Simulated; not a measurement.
The elements of this relaxed trial crystal are hidden behind letters.

```
lattice vectors (Å)
   3.5758    0.0000    0.0000
  -1.7879    3.0968    0.0000
   0.0000    0.0000    4.6678
fractional positions
X 0.3333 0.6667 0.0000
Z 0.6667 0.3333 0.5000
```

The calculation used DFT PBE, scalar-relativistic, plane waves, PAW, and for the lanthanide a 4f-in-core norm-conserving potential. Cutoff 690 eV, Γ-centred 12×12×10 mesh (2-atom cell), Gaussian smearing of 0.10 eV, no spin polarisation.

| Quantity | Value |
| --- | --- |
| Space group | P-6m2 (No. 187) |
| Conventional cell | a = 3.576 Å, c = 4.668 Å |
| Volume per atom | 25.84 Å³ |
| Density | 6.93 g/cm³ |
| Formation energy | −0.06 eV/atom |
| Gap on the 12×12×10 mesh of the 2-atom cell | 0 eV (a metal) |

Energies are uncorrected and count from the elements' standard states at the same level.

Question: X is a lanthanide and Z is a d-block element of period 4. Which elements are they?

Answer: X = Sm, Z = Zn, so the formula is SmZn. Density times volume gives a mean mass of 6.93 × 25.84/1.6605 = 107.8 u per atom, and this set has 107.9 u. Sm is surrounded by 6 Zn at 3.12 Å and 6 Sm at 3.58 Å; Zn has 6 Sm at 3.12 Å and 6 Zn at 3.58 Å. Other sets within the hints have nearly the same mass, so mass alone doesn't settle it; this one was computed.

Symmetry constrained the relaxation, so the result can be a saddle point. Another cell of the same search, in Pm-3m, lies 284 meV/atom lower, so this cell isn't the stable form at this level.

The lanthanide is trivalent by construction, without f bands, f moments or other valences. The reference runs of the other elements, and any phases without the lanthanide, used 420 eV, which shifts energies against them by under 10 meV/atom. The lanthanide's reference is the lowest of its hcp, dhcp and fcc cells.

Run times: 3 of the runs behind this (PBE cell relaxation; inputs of 2 atoms) took 66 s to 4.9 min of wall time each, on one thread of Intel Xeon at 2.5 GHz (Skylake/Cascade Lake). Launch command: `dft run input.yaml --threads 1 --pin off --max-ram 2816MiB --backend cpu --events-out ev --progress --plain --runs-dir out`. The hosts were shared, so the times are rough. The program was a development build.
